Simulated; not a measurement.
Method: PBE+U (U_eff = 3 eV on Ti 3d), scalar-relativistic; collinear spin; PAW, 420 eV, 6×6×6 k-mesh, Gaussian smearing of 0.05 eV; PAW files: the program's generated set soft_2.

A compound TiX3 has these computed properties.

```yaml
Space_group: Pm-3m (No. 221)
Conventional_cell: a = 5.704 Å, b = 5.704 Å, c = 5.704 Å, α = 90.00°, β = 90.00°, γ = 90.00°
Volume: 46.39 Å³/atom
Band_gap: 0.15 eV (close to the smearing width)
Smallest_direct_gap: 0.64 eV (over both spins)
Magnetic_state: ferromagnetic (the only order tried)
Site_spin_moments: Ti 0.99 μB
Spin_moment_of_the_cell: 1.00 μB
Bader_charges: Ti 1.61; X -0.54 e
Bulk_modulus_Birch–Murnaghan: 25 GPa
Pressure_derivative_B0′: 4.7
```

Sites: Ti on 1a, X on 3d.

Task: Which element is X?
A. I
B. Sb
C. Te
D. Cs

Result: A. X is I, so the compound is TiI3.

This is a trial structure; measured cells of the compound in the Crystallography Open Database are in space groups Pmmn, P63/mcm. The ideal cubic cell shuts out tilts of the octahedra, which such structures often take.

Open d and f shells can converge to several self-consistent states; this is the one that the run reached. Spin–orbit coupling, which matters for such heavy elements, is left out. The program warned that the potential is rough where the density is thin (voids or gaps), so long spacings are poorly fixed. The order of the orbitals lowers the symmetry, along an axis that is one of several equivalent ones. Site moments are of spin, integrated over atomic spheres. Spin–orbit coupling shifts the heavy anion's p levels by more than this gap and may close it. No antiparallel order was tried.

Cost: 8 of the runs behind this (inputs of 4 atoms) needed 28 to 90 s of wall time each (median 33 s), on 2 threads of Arm Neoverse V2. Launch command: `dft run input.yaml --threads 2 --pin off --max-ram 2662MiB --backend cpu --events-out ev --progress --plain --runs-dir out`. The hosts were shared, so the times are rough. The program was a development build.
